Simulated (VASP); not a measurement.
# BAs: relaxed cell and band gap, by functional

BAs, F-43m (no. 216), 2 atoms in the cell.

| Functional | Volume (Å³/atom) | Change from the starting volume (fraction) | Gap, path and mesh (eV) | Time (s) |
|---|---|---|---|---|
| rev-vdW-DF2 | 13.88 | 0.018 | 1.21 | 125 |
| vdW-DF-cx | 13.82 | 0.014 | 1.15 | 116 |
| vdW-DF3-opt1 | 13.75 | 0.009 | 1.20 | 387 |
| vdW-DF3-opt2 | 13.82 | 0.015 | 1.19 | 336 |

## Input of the first row

INCAR.step1:
```
PREC = Accurate
ENCUT = 600
EDIFF = 1E-7
ISMEAR = 0
SIGMA = 0.02
LREAL = F
LASPH = T
GGA_COMPAT = F
ALGO = Normal
NELM = 150
ISIF = 3
LWAVE = F
LCHARG = F
GGA = MK
PARAM1 = 0.1234568
PARAM2 = 0.7114
ZAB_VDW = -1.8867
LUSE_VDW = T
AGGAC = 0.0
IBRION = 2
EDIFFG = -0.002
NSW = 60
KPAR = 4
```

INCAR.step2, as INCAR.step1 but for:
```
- NSW = 60
+ NSW = 40
```

INCAR.step3, as INCAR.step2 but for:
```
- ISIF = 3
- IBRION = 2
- EDIFFG = -0.002
- NSW = 40
+ ISIF = 2
+ NBANDS = 11
```

KPOINTS:
```
k-points
0
Gamma
  6 6 6
```

KPOINTS_OPT:
```
path GXWKGLUWLK,UX
8
line-mode
reciprocal
 0.0000000000  0.0000000000  0.0000000000  G
 0.5000000000  0.0000000000  0.5000000000  X

 0.5000000000  0.0000000000  0.5000000000  X
 0.5000000000  0.2500000000  0.7500000000  W

 0.5000000000  0.2500000000  0.7500000000  W
 0.3750000000  0.3750000000  0.7500000000  K

 0.3750000000  0.3750000000  0.7500000000  K
 0.0000000000  0.0000000000  0.0000000000  G

 0.0000000000  0.0000000000  0.0000000000  G
 0.5000000000  0.5000000000  0.5000000000  L

 0.5000000000  0.5000000000  0.5000000000  L
 0.6250000000  0.2500000000  0.6250000000  U

 0.6250000000  0.2500000000  0.6250000000  U
 0.5000000000  0.2500000000  0.7500000000  W

 0.5000000000  0.2500000000  0.7500000000  W
 0.5000000000  0.5000000000  0.5000000000  L

 0.5000000000  0.5000000000  0.5000000000  L
 0.3750000000  0.3750000000  0.7500000000  K

 0.6250000000  0.2500000000  0.6250000000  U
 0.5000000000  0.0000000000  0.5000000000  X
```

POSCAR.step1:
```
BAs
1.0
    0.0000000000      2.3885000000      2.3885000000
    2.3885000000      0.0000000000      2.3885000000
    2.3885000000      2.3885000000      0.0000000000
As B
1 1
Direct
    0.7500000000      0.7500000000      0.7500000000
    0.0000000000      0.0000000000      0.0000000000
```

Commands (each step's output is kept before the next begins):
```
cat potpaw_PBE.64/As/POTCAR potpaw_PBE.64/B/POTCAR > POTCAR
cp INCAR.step1 INCAR
cp POSCAR.step1 POSCAR
mpirun -np 4 vasp_std > vasp.out
cp CONTCAR POSCAR
rm WAVECAR CHG
cp INCAR.step2 INCAR
mpirun -np 4 vasp_std > vasp.out
cp CONTCAR POSCAR
rm WAVECAR CHG
cp INCAR.step3 INCAR
mpirun -np 4 vasp_std > vasp.out
```

Changes of the last row against the first:
```
(all steps)
- PARAM2 = 0.7114
+ PARAM2 = 0.58
+ IVDW_NL = 4
```

VASP 6.6.1 took 125 s on 4 cores (Intel Xeon 6975P-C (Granite Rapids)), a shared host.
